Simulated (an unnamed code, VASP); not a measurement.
# ZnO (honeycomb ZnO, 2 layers, AA' stacking): VASP beside the unnamed code, part 2 of 2

Wanted: the spread between two codes on one cell, functional and k mesh. Of the first pair: The structure shown is the start of the unnamed-code relaxation below; VASP solves that cell, so the two are compared at the walk's first step.

VASP 6.6.1 and the unnamed code.

So far: The starting structure; the unnamed code: relaxation, PBE with D3(BJ); VASP: single point, PBE with D3(BJ), start cell, pair 1.

### Step 4. Side by side

Known differences besides the potentials themselves: the cutoff is 420 eV in the unnamed code and 520 eV in VASP. Total energies have different zeros and are not compared.

Forces (eV/Å; atoms numbered as in POSCAR):

```
atom       unnamed x, y, z          VASP x, y, z
  O1   0.000, 0.000, 0.040   0.000, 0.000, 0.039
  O2  0.000, 0.000, -0.040  0.000, 0.000, -0.039
 Zn3   0.000, 0.000, 0.205   0.000, 0.000, 0.204
 Zn4  0.000, 0.000, -0.205  0.000, 0.000, -0.204
```

The forces differ by 0.5 meV/Å r.m.s., which is 0.6 % of the r.m.s. force of 0.085 eV/Å (both taken over all components). Where the cell holds vacuum, a pressure given here is an average over it and none of the material.

### Step 5. The unnamed code: relaxation, PBE with D3(BJ)

This run makes the geometry at which the two programs are then compared.

The structure compared here is the end of the unnamed-code relaxation.

This is the run of step 2 again, met here at its other cell.

### Step 6. VASP: single point, PBE with D3(BJ), cell relaxed in part, pair 2

The same cell, functional, mesh and smearing now go to VASP, with its own data sets.

Contents of INCAR:

```
SYSTEM = ZnO
PREC = Accurate
ENCUT = 600
EDIFF = 1E-06
NELM = 120
ISMEAR = -1
SIGMA = 0.05
LREAL = .FALSE.
ALGO = Normal
GGA = PE
IVDW = 12
NBANDS = 24
LORBIT = 11
LWAVE = .FALSE.
LCHARG = .FALSE.
ISIF = 2
LDIPOL = .TRUE.
IDIPOL = 3
DIPOL = 0.5 0.5 0.5
LVHAR = .TRUE.
LASPH = .TRUE.
GGA_COMPAT = .FALSE.
EFERMI = MIDGAP
NELMDL = -8
KPAR = 2
```

Contents of POSCAR:

```
ZnO
1.0
    3.3332831053      0.0000000000      0.0000000000
   -1.6666415526      2.8867078472      0.0000000000
    0.0000000000      0.0000000000     20.3000000000
O Zn
2 2
Direct
    0.6666666666      0.3333333332      0.4402785936
    0.3333333332      0.6666666666      0.5597228792
    0.3333333332      0.6666666666      0.4437221617
    0.6666666666      0.3333333332      0.5562793111
```

Contents of KPOINTS:

```
Automatic mesh
0
Gamma
12 12 1
0 0 0
```

PAW data sets: O and Zn (PBE family, release 64).

Started as:

```console
$ mpirun -np 2 vasp_std
```

Numbers of over 12 decimals in the logs are rounded to 6 here.

What it wrote:

```text
[... set-up lines as in an earlier step ...]
 entering main loop
       N       E                     dE             d eps       ncg     rms          rms(c)
DAV:   1     0.300523251182E+03    0.30052E+03   -0.17463E+04   912   0.153E+03
DAV:   2     0.279559365967E+02   -0.27257E+03   -0.25920E+03  1152   0.341E+02
DAV:   3    -0.195020725235E+02   -0.47458E+02   -0.46861E+02  1024   0.144E+02
DAV:   4    -0.209545939106E+02   -0.14525E+01   -0.14484E+01  1080   0.288E+01
[...]
DAV:  25    -0.172542523548E+02   -0.77728E-05   -0.51793E-07   776   0.805E-03    0.105E-03
DAV:  26    -0.172542536268E+02   -0.12720E-05   -0.12527E-07   800   0.398E-03    0.432E-04
DAV:  27    -0.172542543821E+02   -0.75529E-06   -0.51602E-08   696   0.548E-03
   1 F= -.17810049E+02 E0= -.17810049E+02  d E =-.181822E-07
```

From OUTCAR (step 6):

```text
 Edisp (eV)   -0.55579

  Total       0.39075     0.39075    -0.00827     0.00000     0.00000     0.00000
  in kB       3.20504     3.20504    -0.06785     0.00000     0.00000     0.00000
  external pressure =        2.11 kB  Pullay stress =        0.00 kB

 POSITION                                       TOTAL-FORCE (eV/Angst)
 -----------------------------------------------------------------------------------
      1.66664      0.96224      8.93766         0.000000     -0.000000     -0.022230
     -0.00000      1.92447     11.36237        -0.000000      0.000000      0.022230
     -0.00000      1.92447      9.00756        -0.000000      0.000000     -0.012919
      1.66664      0.96224     11.29247         0.000000     -0.000000      0.012919
 -----------------------------------------------------------------------------------
    total drift:                                0.000000      0.000001     -0.081281

  FREE ENERGIE OF THE ION-ELECTRON SYSTEM (eV)
  ---------------------------------------------------
  free  energy   TOTEN  =       -17.8100485954 eV

  energy  without entropy=      -17.8100485772  energy(sigma->0) =      -17.81004859

[... 1 part as in an earlier step ...]

[... 2 further parts left out ...]
[key lines of the parts left out:]
E-fermi :  -3.0859
```

### Step 7. Side by side

What differs besides the data sets and the points named for the pairs above, as far as they apply: the cutoff is 420 eV in the unnamed code and 600 eV in VASP; the unnamed code's pressure holds a Pulay correction, VASP's none. Total energies have different zeros and are not compared.

The two programs side by side:

```
              quantity  unnamed  VASP  difference
        pressure (GPa)    0.00   0.21       -0.21
gap on the k mesh (eV)   1.461  1.453      +0.008
```

The largest component of a force difference here is 22 meV/Å. A gap on the mesh is an upper bound, since the band edges may lie between its points. Where the cell holds vacuum, a pressure given here is an average over it and none of the material.

### Step 8. The unnamed code: relaxation, PBE with D3(BJ)

The two programs are compared at the cell with which this relaxation starts, whose forces are those of its first step. This pair takes another cell of the material, with 6 atoms against 4 for the pair before.

The structure compared here is the start of the unnamed-code relaxation; VASP solves that cell, so the two are compared at the walk's first step.

Contents of input.yaml:

```yaml
crystal:
  lattice:
    - [3.29, 0.0, 0.0]
    - [-1.645, 2.8492235785, 0.0]
    - [0.0, 0.0, 23.6]
  atoms:
    - { symbol: O, position: [0.6666666667, 0.3333333333, 0.3601694915] }
    - { symbol: Zn, position: [0.3333333333, 0.6666666667, 0.3601694915] }
    - { symbol: O, position: [0.3333333333, 0.6666666667, 0.5] }
    - { symbol: Zn, position: [0.6666666667, 0.3333333333, 0.5] }
    - { symbol: O, position: [0.6666666667, 0.3333333333, 0.6398305085] }
    - { symbol: Zn, position: [0.3333333333, 0.6666666667, 0.6398305085] }
kpoints:
  mp_grid: { grid: [12, 12, 1] }
hamiltonian:
  xc: pbe
  dispersion: d3bj
scf:
  occupations: { method: fermi_dirac, width: 0.05 }
  convergence: { dr2_threshold: 1.0e-08 }
efield:
  axis: 3
  dipole_correction: true
  ramp_position: 0.97
  ramp_width: 0.04
relax:
  f_tol: 0.01
  cell: { fix: [c, alpha, beta] }
output:
  write_potential: true
  write_density: true
  volumetric_format: npy
```

Started as:

```console
$ dft run input.yaml --threads 4 --pin off --max-ram 8192MiB --backend cpu --events-out ev --progress --plain --runs-dir out
```

What it wrote:

```text
[...]
Crystal: 6 atoms, lattice volume = 221.225 Å³
Basis set: ecut = 420 eV, 4375 PW (Γ), exchange–correlation on 48×48×320 points (8 copies of the dense FFT grid, shifted against one another)
[...]
- [0, 0, 23.6]
  atoms:
    - { symbol: O, position: [0.666667, 0.333333, 0.399505] }
    - { symbol: Zn, position: [0.333333, 0.666667, 0.401773] }
    - { symbol: O, position: [0.333333, 0.666667, 0.500000] }
    - { symbol: Zn, position: [0.666667, 0.333333, 0.500000] }
    - { symbol: O, position: [0.666667, 0.333333, 0.600495] }
    - { symbol: Zn, position: [0.333333, 0.666667, 0.598227] }
[key lines of the parts left out:]
SCF converged after 7 iterations
Free energy (F): -11660.765300 eV
Fermi energy:    -0.856040 eV
Dipole field:    D = -0.000000 V/Å  (p = -0.000000 e·Å, saw-weighted, corrected)
Work function:   Φ+ = 4.7666 eV   Φ− = 4.7665 eV
P = ⅓ Tr σ = 0.0029 GPa (0.029 kbar)
```

It took 44 s on 4 threads of Arm Neoverse V1, shared host; peak memory 0.55 GiB.

### Step 9. VASP: single point, PBE with D3(BJ), start cell, pair 3

The same cell, functional, mesh and smearing now go to VASP, with its own data sets.

INCAR, as its differences from that of step 6:

```diff
@@ -2,3 +2,3 @@
 PREC = Accurate
-ENCUT = 600
+ENCUT = 520
 EDIFF = 1E-06
@@ -11,3 +11,3 @@
 IVDW = 12
-NBANDS = 24
+NBANDS = 33
 LORBIT = 11
```

Contents of POSCAR:

```
ZnO
1.0
    3.2900000000      0.0000000000      0.0000000000
   -1.6450000000      2.8492240000      0.0000000000
    0.0000000000      0.0000000000     23.6000000000
O Zn
3 3
Direct
    0.6666666082      0.3333332163      0.3601694915
    0.3333332749      0.6666665496      0.5000000000
    0.6666666082      0.3333332163      0.6398305085
    0.3333332749      0.6666665496      0.3601694915
    0.6666666082      0.3333332163      0.5000000000
    0.3333332749      0.6666665496      0.6398305085
```

KPOINTS is that of step 6.

Started as:

```console
$ mpirun -np 2 vasp_std
```

What it wrote:

```text
[banner, memory and clock lines left out]
running    2 mpi-ranks, on    1 nodes
[...]
LDA part: xc-table for (Slater+PW92), standard interpolation
 POSCAR, INCAR and KPOINTS ok, starting setup
[...]
entering main loop
       N       E                     dE             d eps       ncg     rms          rms(c)
DAV:   1     0.478966371147E+03    0.47897E+03   -0.25245E+04  1254   0.164E+03
DAV:   2     0.494124458683E+02   -0.42955E+03   -0.41588E+03  1497   0.390E+02
DAV:   3    -0.286159216974E+02   -0.78028E+02   -0.77292E+02  1438   0.168E+02
DAV:   4    -0.316285283194E+02   -0.30126E+01   -0.30016E+01  1470   0.362E+01
[...]
DAV:  26    -0.256257909927E+02   -0.83578E-05   -0.60949E-07  1016   0.134E-02    0.129E-03
DAV:  27    -0.256257931990E+02   -0.22063E-05   -0.16000E-07  1002   0.912E-03    0.654E-04
DAV:  28    -0.256257938620E+02   -0.66297E-06   -0.57134E-08   983   0.174E-03
   1 F= -.26445707E+02 E0= -.26445707E+02  d E =-.537855E-06
```

OUTCAR, selected parts (step 9):

```text
 Edisp (eV)   -0.81991

  Total      -0.15660    -0.15660    -1.72968     0.00000    -0.00000     0.00000
  in kB      -1.13416    -1.13416   -12.52684     0.00000    -0.00000     0.00000
  external pressure =       -4.93 kB  Pullay stress =        0.00 kB

 POSITION                                       TOTAL-FORCE (eV/Angst)
 -----------------------------------------------------------------------------------
      1.64500      0.94974      8.50000         0.000000      0.000000      0.041094
      0.00000      1.89948     11.80000        -0.000000      0.000000     -0.000000
      1.64500      0.94974     15.10000         0.000000     -0.000000     -0.041094
      0.00000      1.89948      8.50000         0.000000      0.000000      0.209013
      1.64500      0.94974     11.80000         0.000000      0.000000     -0.000000
      0.00000      1.89948     15.10000         0.000000      0.000000     -0.209013
 -----------------------------------------------------------------------------------
    total drift:                                0.000005      0.001082     -0.000000

  FREE ENERGIE OF THE ION-ELECTRON SYSTEM (eV)
  ---------------------------------------------------
  free  energy   TOTEN  =       -26.4457073585 eV

  energy  without entropy=      -26.4457068206  energy(sigma->0) =      -26.44570709

[... 3 further parts left out ...]
[key lines of the parts left out:]
E-fermi :  -2.5584
```

### Step 10. Side by side

Forces (eV/Å; atoms numbered as in POSCAR):

```
atom       unnamed x, y, z          VASP x, y, z
  O1   0.000, 0.000, 0.042   0.000, 0.000, 0.041
  O2   0.000, 0.000, 0.000   0.000, 0.000, 0.000
  O3  0.000, 0.000, -0.042  0.000, 0.000, -0.041
 Zn4   0.000, 0.000, 0.211   0.000, 0.000, 0.209
 Zn5   0.000, 0.000, 0.000   0.000, 0.000, 0.000
 Zn6  0.000, 0.000, -0.211  0.000, 0.000, -0.209
```

The forces differ by 0.7 meV/Å r.m.s., which is 1.0 % of the r.m.s. force of 0.071 eV/Å (both taken over all components). Where the cell holds vacuum, a pressure given here is an average over it and none of the material.

### Step 11. Outcome

```yaml
r_m_s_force_difference_single_point_pbe_with_d3_bj_start_cell_pair_1: 0.52 meV/Å
difference_in_gap_on_the_k_mesh_single_point_pbe_with_d3_bj_cell_relaxed_in_part_pair_2: 0.0075 eV
r_m_s_force_difference_single_point_pbe_with_d3_bj_cell_relaxed_in_part_pair_2: 10 meV/Å
r_m_s_force_difference_single_point_pbe_with_d3_bj_start_cell_pair_3: 0.68 meV/Å
```

**Reading.** The r.m.s. force difference is 10 meV/Å (single point, PBE with D3(BJ), cell relaxed in part, pair 2), within the 12 meV/Å picked in this series as the mark of a large difference. 1 further pair of this series is not shown here. How closely two codes agree says nothing of how well the functional describes the real material.

[Lines on the potential files, build, host, timing and source positions are cut from VASP's logs without a mark.]

[Logs are printed without paths, hosts, clocks, repeated set-up lines and the standing remarks that a program may print on its own settings, such as how far it seeks lower states.]

[Hosts, paths, dates, database ids (printed as entryN), source tags and the programs' standing remarks are cut or masked in the printed files.]

[VASP runs that did not converge can be left out without a line of their own.]
